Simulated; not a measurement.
# C (diamond 216-atom cell): levels of theory

Aim: for C (diamond 216-atom cell), compare levels of theory; the runs are relaxing the atoms and single point.

Method: DFT PBE, scalar-relativistic, plane waves, PAW, and further levels as typed in the inputs.

**Measured values to compare with.**

From a printed reference work, textbook, for a bulk crystal of C at 300 K: band gap 5.47 eV.

How close the calculation comes is told below.

## 1. Starting point

Symmetry: Fd-3m, No. 227, cubic system. The conventional cell has a = 3.570 Å, b = 3.570 Å, c = 3.570 Å, α = 90.00°, β = 90.00°, γ = 90.00°. C (site symmetry -43m) is surrounded by 4 C at 1.55 Å.

Structure file:

```cif
data_structure
_symmetry_space_group_name_H-M 'P 1'
_symmetry_Int_Tables_number 1
_cell_length_a 10.7100
_cell_length_b 10.7100
_cell_length_c 10.7100
_cell_angle_alpha 90.000
_cell_angle_beta 90.000
_cell_angle_gamma 90.000
_cell_volume 1228.48
loop_
_atom_site_label
_atom_site_type_symbol
_atom_site_fract_x
_atom_site_fract_y
_atom_site_fract_z
_atom_site_occupancy
C1 C 0.00000 0.00000 0.00000 1
C2 C 0.08333 0.08333 0.08333 1
C3 C 0.08333 0.91667 0.91667 1
C4 C 0.91667 0.08333 0.91667 1
C5 C 0.91667 0.91667 0.08333 1
C6 C 0.00000 0.16667 0.16667 1
C7 C 0.00000 0.16667 0.83333 1
C8 C 0.00000 0.83333 0.16667 1
C9 C 0.00000 0.83333 0.83333 1
C10 C 0.16667 0.00000 0.16667 1
C11 C 0.16667 0.00000 0.83333 1
C12 C 0.83333 0.00000 0.16667 1
C13 C 0.83333 0.00000 0.83333 1
C14 C 0.16667 0.16667 0.00000 1
C15 C 0.16667 0.83333 0.00000 1
C16 C 0.83333 0.16667 0.00000 1
C17 C 0.83333 0.83333 0.00000 1
C18 C 0.08333 0.08333 0.75000 1
C19 C 0.08333 0.75000 0.08333 1
C20 C 0.75000 0.08333 0.08333 1
C21 C 0.08333 0.25000 0.91667 1
C22 C 0.08333 0.91667 0.25000 1
C23 C 0.75000 0.91667 0.91667 1
C24 C 0.25000 0.08333 0.91667 1
C25 C 0.91667 0.08333 0.25000 1
C26 C 0.91667 0.75000 0.91667 1
C27 C 0.25000 0.91667 0.08333 1
C28 C 0.91667 0.25000 0.08333 1
C29 C 0.91667 0.91667 0.75000 1
C30 C 0.00000 0.00000 0.33333 1
C31 C 0.00000 0.00000 0.66667 1
C32 C 0.00000 0.33333 0.00000 1
C33 C 0.00000 0.66667 0.00000 1
C34 C 0.33333 0.00000 0.00000 1
C35 C 0.66667 0.00000 0.00000 1
C36 C 0.08333 0.75000 0.75000 1
C37 C 0.75000 0.08333 0.75000 1
C38 C 0.75000 0.75000 0.08333 1
C39 C 0.08333 0.25000 0.25000 1
C40 C 0.75000 0.25000 0.91667 1
C41 C 0.75000 0.91667 0.25000 1
C42 C 0.25000 0.08333 0.25000 1
C43 C 0.25000 0.75000 0.91667 1
C44 C 0.91667 0.75000 0.25000 1
C45 C 0.25000 0.25000 0.08333 1
C46 C 0.25000 0.91667 0.75000 1
C47 C 0.91667 0.25000 0.75000 1
C48 C 0.33333 0.16667 0.16667 1
C49 C 0.33333 0.16667 0.83333 1
C50 C 0.33333 0.83333 0.16667 1
C51 C 0.33333 0.83333 0.83333 1
C52 C 0.66667 0.16667 0.16667 1
C53 C 0.66667 0.16667 0.83333 1
C54 C 0.66667 0.83333 0.16667 1
C55 C 0.66667 0.83333 0.83333 1
C56 C 0.16667 0.33333 0.16667 1
C57 C 0.16667 0.33333 0.83333 1
C58 C 0.16667 0.66667 0.16667 1
C59 C 0.16667 0.66667 0.83333 1
C60 C 0.83333 0.33333 0.16667 1
C61 C 0.83333 0.33333 0.83333 1
C62 C 0.83333 0.66667 0.16667 1
C63 C 0.83333 0.66667 0.83333 1
C64 C 0.16667 0.16667 0.33333 1
C65 C 0.16667 0.16667 0.66667 1
C66 C 0.16667 0.83333 0.33333 1
C67 C 0.16667 0.83333 0.66667 1
C68 C 0.83333 0.16667 0.33333 1
C69 C 0.83333 0.16667 0.66667 1
C70 C 0.83333 0.83333 0.33333 1
C71 C 0.83333 0.83333 0.66667 1
C72 C 0.08333 0.08333 0.41667 1
C73 C 0.08333 0.41667 0.08333 1
C74 C 0.41667 0.08333 0.08333 1
C75 C 0.75000 0.75000 0.75000 1
C76 C 0.08333 0.58333 0.91667 1
C77 C 0.08333 0.91667 0.58333 1
C78 C 0.41667 0.91667 0.91667 1
C79 C 0.75000 0.25000 0.25000 1
C80 C 0.25000 0.75000 0.25000 1
C81 C 0.58333 0.08333 0.91667 1
C82 C 0.91667 0.08333 0.58333 1
C83 C 0.91667 0.41667 0.91667 1
C84 C 0.25000 0.25000 0.75000 1
C85 C 0.58333 0.91667 0.08333 1
C86 C 0.91667 0.58333 0.08333 1
C87 C 0.91667 0.91667 0.41667 1
C88 C 0.00000 0.33333 0.33333 1
C89 C 0.00000 0.33333 0.66667 1
C90 C 0.00000 0.66667 0.33333 1
C91 C 0.00000 0.66667 0.66667 1
C92 C 0.33333 0.00000 0.33333 1
C93 C 0.33333 0.00000 0.66667 1
C94 C 0.33333 0.33333 0.00000 1
C95 C 0.33333 0.66667 0.00000 1
C96 C 0.66667 0.00000 0.33333 1
C97 C 0.66667 0.00000 0.66667 1
C98 C 0.66667 0.33333 0.00000 1
C99 C 0.66667 0.66667 0.00000 1
C100 C 0.08333 0.41667 0.75000 1
C101 C 0.08333 0.75000 0.41667 1
C102 C 0.41667 0.08333 0.75000 1
C103 C 0.41667 0.75000 0.08333 1
C104 C 0.75000 0.08333 0.41667 1
C105 C 0.75000 0.41667 0.08333 1
C106 C 0.08333 0.25000 0.58333 1
C107 C 0.08333 0.58333 0.25000 1
C108 C 0.41667 0.25000 0.91667 1
C109 C 0.41667 0.91667 0.25000 1
C110 C 0.75000 0.58333 0.91667 1
C111 C 0.75000 0.91667 0.58333 1
C112 C 0.25000 0.08333 0.58333 1
C113 C 0.25000 0.41667 0.91667 1
C114 C 0.58333 0.08333 0.25000 1
C115 C 0.58333 0.75000 0.91667 1
C116 C 0.91667 0.41667 0.25000 1
C117 C 0.91667 0.75000 0.58333 1
C118 C 0.25000 0.58333 0.08333 1
C119 C 0.25000 0.91667 0.41667 1
C120 C 0.58333 0.25000 0.08333 1
C121 C 0.58333 0.91667 0.75000 1
C122 C 0.91667 0.25000 0.41667 1
C123 C 0.91667 0.58333 0.75000 1
C124 C 0.00000 0.16667 0.50000 1
C125 C 0.00000 0.50000 0.16667 1
C126 C 0.00000 0.50000 0.83333 1
C127 C 0.00000 0.83333 0.50000 1
C128 C 0.16667 0.00000 0.50000 1
C129 C 0.50000 0.00000 0.16667 1
C130 C 0.50000 0.00000 0.83333 1
C131 C 0.83333 0.00000 0.50000 1
C132 C 0.16667 0.50000 0.00000 1
C133 C 0.50000 0.16667 0.00000 1
C134 C 0.50000 0.83333 0.00000 1
C135 C 0.83333 0.50000 0.00000 1
C136 C 0.41667 0.75000 0.75000 1
C137 C 0.75000 0.41667 0.75000 1
C138 C 0.75000 0.75000 0.41667 1
C139 C 0.41667 0.25000 0.25000 1
C140 C 0.75000 0.25000 0.58333 1
C141 C 0.75000 0.58333 0.25000 1
C142 C 0.25000 0.41667 0.25000 1
C143 C 0.25000 0.75000 0.58333 1
C144 C 0.58333 0.75000 0.25000 1
C145 C 0.25000 0.25000 0.41667 1
C146 C 0.25000 0.58333 0.75000 1
C147 C 0.58333 0.25000 0.75000 1
C148 C 0.33333 0.33333 0.33333 1
C149 C 0.33333 0.33333 0.66667 1
C150 C 0.33333 0.66667 0.33333 1
C151 C 0.33333 0.66667 0.66667 1
C152 C 0.66667 0.33333 0.33333 1
C153 C 0.66667 0.33333 0.66667 1
C154 C 0.66667 0.66667 0.33333 1
C155 C 0.66667 0.66667 0.66667 1
C156 C 0.08333 0.41667 0.41667 1
C157 C 0.41667 0.08333 0.41667 1
C158 C 0.41667 0.41667 0.08333 1
C159 C 0.08333 0.58333 0.58333 1
C160 C 0.41667 0.58333 0.91667 1
C161 C 0.41667 0.91667 0.58333 1
C162 C 0.58333 0.08333 0.58333 1
C163 C 0.58333 0.41667 0.91667 1
C164 C 0.91667 0.41667 0.58333 1
C165 C 0.58333 0.58333 0.08333 1
C166 C 0.58333 0.91667 0.41667 1
C167 C 0.91667 0.58333 0.41667 1
C168 C 0.33333 0.16667 0.50000 1
C169 C 0.33333 0.50000 0.16667 1
C170 C 0.33333 0.50000 0.83333 1
C171 C 0.33333 0.83333 0.50000 1
C172 C 0.66667 0.16667 0.50000 1
C173 C 0.66667 0.50000 0.16667 1
C174 C 0.66667 0.50000 0.83333 1
C175 C 0.66667 0.83333 0.50000 1
C176 C 0.16667 0.33333 0.50000 1
C177 C 0.16667 0.66667 0.50000 1
C178 C 0.50000 0.33333 0.16667 1
C179 C 0.50000 0.33333 0.83333 1
C180 C 0.50000 0.66667 0.16667 1
C181 C 0.50000 0.66667 0.83333 1
C182 C 0.83333 0.33333 0.50000 1
C183 C 0.83333 0.66667 0.50000 1
C184 C 0.16667 0.50000 0.33333 1
C185 C 0.16667 0.50000 0.66667 1
C186 C 0.50000 0.16667 0.33333 1
C187 C 0.50000 0.16667 0.66667 1
C188 C 0.50000 0.83333 0.33333 1
C189 C 0.50000 0.83333 0.66667 1
C190 C 0.83333 0.50000 0.33333 1
C191 C 0.83333 0.50000 0.66667 1
C192 C 0.41667 0.41667 0.75000 1
C193 C 0.41667 0.75000 0.41667 1
C194 C 0.75000 0.41667 0.41667 1
C195 C 0.41667 0.25000 0.58333 1
C196 C 0.41667 0.58333 0.25000 1
C197 C 0.75000 0.58333 0.58333 1
C198 C 0.25000 0.41667 0.58333 1
C199 C 0.58333 0.41667 0.25000 1
C200 C 0.58333 0.75000 0.58333 1
C201 C 0.25000 0.58333 0.41667 1
C202 C 0.58333 0.25000 0.41667 1
C203 C 0.58333 0.58333 0.75000 1
C204 C 0.00000 0.50000 0.50000 1
C205 C 0.50000 0.00000 0.50000 1
C206 C 0.50000 0.50000 0.00000 1
C207 C 0.41667 0.41667 0.41667 1
C208 C 0.41667 0.58333 0.58333 1
C209 C 0.58333 0.41667 0.58333 1
C210 C 0.58333 0.58333 0.41667 1
C211 C 0.33333 0.50000 0.50000 1
C212 C 0.66667 0.50000 0.50000 1
C213 C 0.50000 0.33333 0.50000 1
C214 C 0.50000 0.66667 0.50000 1
C215 C 0.50000 0.50000 0.33333 1
C216 C 0.50000 0.50000 0.66667 1
```

[end of part 1 of 3]

Time and hardware: 4 timed runs behind this (inputs of 216 atoms) took 11 s to 4.6 min of wall time each, on 8 threads of Intel Xeon Platinum 8259CL (Skylake/Cascade Lake). Among them: PBE relaxation, 11 s; PBE single point, 12 s. Launch command: `dft run input.yaml --threads 8 --pin off --max-ram 18432MiB --backend cpu --events-out ev --progress --plain --runs-dir out`. The times give a sense of scale, and aren't a controlled comparison. The hosts were shared with other jobs. The program was a development build.
